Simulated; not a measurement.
# PrBi: the cost of one run

Computed with an electronic-structure code (DFT PBEsol, scalar-relativistic, plane waves, PAW, unless a step's input says otherwise).

## (1) Starting point

Symmetry: Fm-3m, No. 225, cubic system. Conventional cell: a = 6.469 Å, b = 6.469 Å, c = 6.469 Å, α = 90.00°, β = 90.00°, γ = 90.00°. Pr (site symmetry m-3m) has 6 Bi at 3.23 Å as nearest neighbours. Bi (site symmetry m-3m) has 6 Pr at 3.23 Å as nearest neighbours.

As a file:

```cif
data_structure
_symmetry_space_group_name_H-M 'Fm-3m'
_symmetry_Int_Tables_number 225
_cell_length_a 6.4694
_cell_length_b 6.4694
_cell_length_c 6.4694
_cell_angle_alpha 90.000
_cell_angle_beta 90.000
_cell_angle_gamma 90.000
_cell_volume 270.77
loop_
_atom_site_label
_atom_site_type_symbol
_atom_site_symmetry_multiplicity
_atom_site_Wyckoff_symbol
_atom_site_fract_x
_atom_site_fract_y
_atom_site_fract_z
_atom_site_occupancy
Pr1 Pr 4 b 0.50000 0.00000 0.00000 1
Bi1 Bi 4 a 0.00000 0.00000 0.00000 1
```

The moments start at Pr 2.00 μB.

## (2) At the starting volume

File input.yaml:

```yaml
crystal:
  lattice:
    - [0.0, 3.2347110493, 3.2347110493]
    - [3.2347110493, 0.0, 3.2347110493]
    - [3.2347110493, 3.2347110493, 0.0]
  atoms:
    - { symbol: Pr, position: [0.5, 0.5, 0.5], spin: 2.0 }
    - { symbol: Bi, position: [0.0, 0.0, 0.0] }
basis:
  ecutwfc: 420
  ecutrho_ratio: 4
kpoints:
  mp_grid: { grid: [8, 8, 8] }
hamiltonian:
  xc: pbesol
scf:
  occupations: { method: gaussian, width: 0.05 }
output:
  forces: true
  stress: true
  eigenvalues: true
  populations: true
magnetization:
  spin_polarized: true
```

The run is started by

```bash
> dft run input.yaml --threads 4 --pin off --max-ram 4096MiB --backend cpu --events-out ev --progress --plain --runs-dir out
```

Q: Estimate wall time and peak memory on 4 threads of an Arm CPU, shared host.

About 29 s, with a peak of 0.52 GiB.
